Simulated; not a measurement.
5 guesses for La4TaO and where they end

All numbers below come from DFT PBE, scalar-relativistic, plane waves, PAW. Settings: cutoff 420 eV, Γ-centred meshes spaced at most about 0.3 Å⁻¹, and about 0.25 Å⁻¹ or finer for metals (2π included), Gaussian smearing. No spin polarisation in the final relaxations.

Each guess was relaxed in cell and atoms at zero pressure, within the symmetry of its start. These are static total energies at zero pressure. Coordination counts La or Ta atoms around O (for each partner element, those within 1.25 times its shortest distance or 1.15 times the sum of covalent radii, where it is the nearest in units of that sum or under 1.3; a plus sign parts groups by distance over the sum of covalent radii; the shortest distance is added where it exceeds 1.18 times the sum of covalent radii).

| guess | made from | start group | V start (Å³/atom) | end group | V end (Å³/atom) | coordination at the end | gap on mesh (eV) | E over the lowest end (meV/atom) |
| --- | --- | --- | --- | --- | --- | --- | --- | --- |
| 1 | random cell | P-3m1 | 30.6 | P-3m1 | 32.0 | O 2 | 0 | 0 |
| 2 | KAlF4 type | P4/mmm | 20.4 | P4/mmm | 45.2 | O 8 from 4.2 Å | 0 | 1315 |
| 3 | GdCo4Si type | P-6m2 | 24.4 | P-6m2 | 31.4 | O 15 from 3.8 Å | 0 | 1339 |
| 4 | YbNi4Au type | F-43m | 24.4 | ? | ? | ? | ? | ? |
| 5 | random cell | Cmmm | 30.1 | Cmmm | 30.5 | O 2+2 | 0 | 1203 |

Guess 4 as it starts:

```cif
data_structure
_symmetry_space_group_name_H-M 'F-43m'
_symmetry_Int_Tables_number 216
_cell_length_a 8.3635
_cell_length_b 8.3635
_cell_length_c 8.3635
_cell_angle_alpha 90.000
_cell_angle_beta 90.000
_cell_angle_gamma 90.000
_cell_volume 585.02
loop_
_atom_site_label
_atom_site_type_symbol
_atom_site_symmetry_multiplicity
_atom_site_Wyckoff_symbol
_atom_site_fract_x
_atom_site_fract_y
_atom_site_fract_z
_atom_site_occupancy
La1 La 16 e 0.12501 0.37499 0.12501 1
Ta1 Ta 4 d 0.25000 0.25000 0.75000 1
O1 O 4 a 0.00000 0.00000 0.00000 1
```

Problem. Predict the end of this guess and its energy over the lowest end.

Solution. It ends in space group F-43m (No. 216), with a = 8.769 Å, 28.1 Å³/atom and no gap. It lies 1.25 eV/atom over the lowest end, above guess 5 and below guess 2. Counting La or Ta atoms around O, this end has O 12 from 3.6 Å and the lowest (guess 1) has O 2.

```yaml
crystal:
  lattice:
    - [0.00000, 4.38451, 4.38451]
    - [4.38451, 0.00000, 4.38451]
    - [4.38451, 4.38451, 0.00000]
  atoms:
    - { symbol: La, position: [0.12952, 0.62349, 0.62349] }
    - { symbol: La, position: [0.62349, 0.62349, 0.12952] }
    - { symbol: La, position: [0.62349, 0.62349, 0.62349] }
    - { symbol: La, position: [0.62349, 0.12952, 0.62349] }
    - { symbol: Ta, position: [0.25000, 0.25000, 0.25000] }
    - { symbol: O, position: [0.00000, 0.00000, 0.00000] }
```

Formation energies are uncorrected and refer to the elements' standard structures at the same level (O₂ as a molecule).

Problem. Is the lowest end bound against the elements?

Solution. Yes: its formation energy is −0.33 eV/atom. It lies below the elements, which doesn't yet make it stable against other compounds or structures.

Spin–orbit coupling, which can matter for Ta, is left out. A magnetic state wasn't ruled out in cells without spin, among them P-3m1. Cells relaxed within their symmetry can be saddle points. A lower structure may well exist outside this small set. Some types were kept out of the candidates beforehand, so the set may lack a known form.

Run times: 5 of the runs behind this (PBE cell relaxation; inputs of 6 atoms) took 70 s to 7.8 min of wall time each (median 2.2 min), on one thread of Arm Neoverse V2. Launch command: `dft run input.yaml --threads 1 --pin off --max-ram 2560MiB --backend cpu --events-out ev --progress --plain --runs-dir out`. The hosts were shared, so the times are rough. The program was a development build.
